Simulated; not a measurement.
## Nb5As4Pd4: reading a single point

```xyz
13
Lattice="3.7675 0.0000 0.0000 -1.6801 -7.4213 0.0000 0.0000 0.0000 16.4709" Properties=species:S:1:pos:R:3 pbc="T T T"
As    3.0508   -2.2673    1.8048
As    1.2720   -6.1095    0.6249
As    1.4451   -4.8978    4.2525
As    3.1397   -1.1430    5.2361
Nb   -0.7856   -5.0816    2.4929
Nb   -0.5028   -6.8726    5.2650
Nb    1.2935   -2.1205    3.5206
Nb    1.0150   -0.5780    0.5665
Pd   -0.6321   -3.6993    5.0486
Pd    1.2561   -2.0794    6.5781
Pd    1.1341   -3.5633    0.6970
Pd    1.3472   -5.0302    6.7599
Nb    2.9975   -0.0245    2.8869
```

Method: LDA, collinear spin; PAW, plane waves to 420 eV, 5×3×1 (shifted by 0, 0.5, 0 steps) mesh, fermi-dirac occupations (width 0.022 eV), atoms fixed.

The state carries no moments; the state need not be the lowest.

**Question.** Is there a gap?

**Answer.** It is a metal, with about 9.1 states/eV a cell as the mean within 0.25 eV of the Fermi level, mostly Nb d (63 %) and Pd d (16 %).

**Question.** Describe some of the short contacts.

**Answer.** As–Pd at 2.22 Å: least valence density 0.77 e/Å³ and ELF 0.45 there. As–Nb at 2.34 Å: least valence density 0.67 e/Å³ and ELF 0.40 there. Nb–Nb at 2.77 Å: least valence density 0.38 e/Å³ and ELF 0.34 there. Both are smooth PAW fields, read partly inside the augmentation spheres.

**Question.** Give the Bader charges.

**Answer.** Bader charges in e: Nb +0.63 to +0.95, As -0.89 to -0.51, Pd -0.42 to -0.21. In the mean Nb gives up most and As takes most.

**Question.** Where is the largest force?

**Answer.** The largest is on As3: 4.70 eV/Å, components (-4.07, -2.03, 1.19). It makes 143° with the line to a nearest neighbour, Pd9 at 2.22 Å, pointing away from it.

**Question.** What is the formation energy?

**Answer.** 0.11 eV an atom against the elements' usual phases (free molecules for gases, crystals otherwise, with no correction for O₂ or N₂), so at this geometry it isn't bound against them. Relaxing would lower it.

Origin: a slab in vacuum, so it need not be a known compound. Caveats: the exchange-correlation potential is rough where the density is thin; the k mesh is coarse if the cell is a metal; atoms or cell far from equilibrium; stress is the mean over slab and vacuum.

Run time: the run behind this (13 atoms in its input) needed 1.8 min of wall time on 2 threads (processor not recorded). The program was a development build.
